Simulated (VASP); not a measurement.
Input of a VASP 6.6.1 run:

INCAR

```
  PREC = Accurate
  ENCUT = 420
  EDIFF = 1E-7
  ISMEAR = 0
  SIGMA = 0.01
  LREAL = F
  LASPH = T
  NELM = 80
  ALGO = Normal
  ISIF = 2
  LWAVE = F
  LCHARG = F
  ISPIN = 2
  MAGMOM = 0 0 0 0 0 0 0 0 0 0 0 0 0 0 0 0 0 0 0 0 0 0 0 0 0 0 0 0 0 0 0 0 0 0 0 0 0 0 0 0 0 0 0 0 0 0 0 0 0 0 0 0 0 0 0 0 0 0 0 0 0 0 0 0.75 0.75 0 0 0.75 0 0 0 0 0 0 0 0 0 0 0 0 0 0 0 0.75 0 0 0 0 0 0 0 0 0 0 0 0 0 0 0 0 0 0 0 0 0 0 0 0 0 0 0 0 0 0 0 0 0 0 0 0 0 0 0 0 0 0 0
  LORBIT = 11
  NUPDOWN = 3
  GGA = PE
  LHYPERFINE = T
  NELECT = 509
  ISYM = 0
  NCORE = 4
  LDMATRIX = T
  NGYROMAG = -8.4655 10.7084
  LEFG = T
```

Contents of KPOINTS:

```
regular mesh
0
Gamma
  1 1 1
```

The input POSCAR:

```
Si63C64                                 
1.0
   12.3767288000      0.0000000000      0.0000000000
   -6.1883644000     10.7185615566      0.0000000000
    0.0000000000      0.0000000000     10.1289978000
  Si              C             
    63    64
Direct
     0.0003166433075706    0.0006332894806418    0.0007403385481365
     0.0000039953837802    0.0000079930552778    0.4981604473829321
     0.1664939591878052    0.0835060436208292    0.7493233974455873
     0.0003166507433235    0.2496833487798588    0.0007403350186309
     0.0836112051432296    0.4154482175570458    0.2497415868417762
     0.0000039984887099    0.2499960019557121    0.4981604463074589
[... 119 lines left out ...]
     0.7497132029705094    0.7497154878422014    0.6866962593200504
     0.9163574217196917    0.8327148548111942    0.9369486284152559
```

Potentials or basis: VASP PAW PBE potentials, release 64 (Si, C).

Run with:

```sh
$ cat potpaw_PBE.64/Si/POTCAR potpaw_PBE.64/C/POTCAR > POTCAR
$ mpirun -np 8 vasp_std > vasp.out
```

Question: What does it give for the largest force?

Answer: 0.010 eV/Å.

Caveat: the cell carries a net charge on a neutralising background, which shifts energy and pressure; the total moment is fixed, so each spin has its own Fermi level.

The VASP run behind this (127 atoms in its input) took 33 min (wall time) on 8 MPI ranks of Intel Xeon Platinum 8175M (Skylake/Cascade Lake). The host was shared with other jobs, which can slow a run.
